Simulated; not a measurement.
## Band structure of CsH

```
Cs H
1.0
     0.00000    3.49978    3.49978
     3.49978    0.00000    3.49978
     3.49978    3.49978    0.00000
Cs H
1 1
Direct
  0.00000 0.00000 0.00000
  0.25000 0.25000 0.25000
```

Atom numbers follow the list: Cs1, H2.

The cell was built from the zincblende type and relaxed in the same program, and has space group F-43m; it needn't be a known or the stable phase.

Spin–orbit coupling is left out, though it moves levels of the heavy atoms by tenths of an eV or more.

Level of theory: DFT, r2SCAN, all-electron LAPW, scalar-relativistic.

The runs use a Γ-centred 11×11×11 k mesh, Fermi–Dirac smearing of 0.05 eV, basis error target 0.5 meV/atom, no spin polarisation.

Points in fractions of the reciprocal vectors of this cell: Γ (0, 0, 0), X (-0.5, -0.5, 0), U (-0.375, -0.375, 0.25), K (-0.375, 0, 0.375), L (0, 0, 0.5), W (-0.5, -0.25, 0.25). The path joins them by straight lines in the order Γ–X–U–K–Γ–L–W–X; legs that retrace an earlier one aren't tabulated. Energies are in eV from the top of the valence band.

Q: Metal or insulator at this level of theory?

A: An insulator or semiconductor: gap 3.15 eV, indirect from W (-0.5, -0.25, 0.25) to X (-0.5, -0.5, 0) (the direct gap is only 0.03 eV larger).

Q: Tabulate bands 12 to 16, counted from the lowest band of the run, along the path.

A: 
```csv
k (1/Å),point,band 12,band 13,band 14,band 15,band 16
0.00,Γ,-8.07,-8.07,-1.01,4.42,5.57
0.18,,-8.08,-8.08,-0.89,4.02,5.67
0.36,,-8.11,-8.11,-0.60,3.54,5.74
0.54,,-8.15,-8.15,-0.29,3.29,5.01
0.72,,-8.18,-8.18,-0.09,3.19,4.69
0.90,X,-8.19,-8.19,-0.03,3.15,4.66
0.96,,-8.20,-8.19,-0.03,3.17,4.65
1.02,,-8.21,-8.19,-0.03,3.23,4.64
1.09,,-8.23,-8.18,-0.02,3.34,4.62
1.15,,-8.25,-8.17,-0.02,3.47,4.59
1.22,U,-8.28,-8.17,-0.03,3.63,4.53
1.32,,-8.28,-8.17,-0.03,3.75,4.49
1.43,,-8.28,-8.17,-0.03,3.86,4.45
1.54,,-8.28,-8.17,-0.03,3.86,4.45
1.65,,-8.28,-8.17,-0.03,3.75,4.49
1.76,K,-8.28,-8.17,-0.03,3.63,4.53
1.96,,-8.28,-8.13,-0.10,4.07,4.28
2.15,,-8.20,-8.10,-0.29,3.70,4.87
2.34,,-8.12,-8.08,-0.58,3.64,5.49
2.53,,-8.08,-8.07,-0.88,4.00,5.65
2.72,Γ,-8.07,-8.07,-1.01,4.42,5.57
2.87,,-8.07,-8.07,-0.92,4.10,5.63
3.03,,-8.08,-8.08,-0.71,3.74,5.74
3.18,,-8.10,-8.10,-0.47,3.65,5.67
3.34,,-8.11,-8.11,-0.32,3.79,5.53
3.49,L,-8.11,-8.11,-0.27,3.91,5.47
3.62,,-8.13,-8.12,-0.24,3.93,5.12
3.75,,-8.19,-8.13,-0.16,3.97,4.64
3.88,,-8.25,-8.15,-0.08,3.98,4.39
4.00,,-8.29,-8.18,-0.02,3.85,4.48
4.13,W,-8.29,-8.20,0.00,3.78,4.59
4.22,,-8.27,-8.20,0.00,3.69,4.60
4.31,,-8.24,-8.20,-0.01,3.50,4.61
4.40,,-8.22,-8.19,-0.02,3.31,4.63
4.49,,-8.20,-8.19,-0.03,3.19,4.65
4.58,X,-8.19,-8.19,-0.03,3.15,4.66
```

Kohn–Sham gaps of semilocal functionals usually fall short of measured ones.

Cost: the run behind this (2 atoms in its input) took 18 s of wall time on one thread (processor not recorded). Command: `dft run input.yaml --threads 1 --pin off --max-ram 2048MiB --backend cpu --events-out ev --progress --plain --runs-dir out`. The program was a development build.
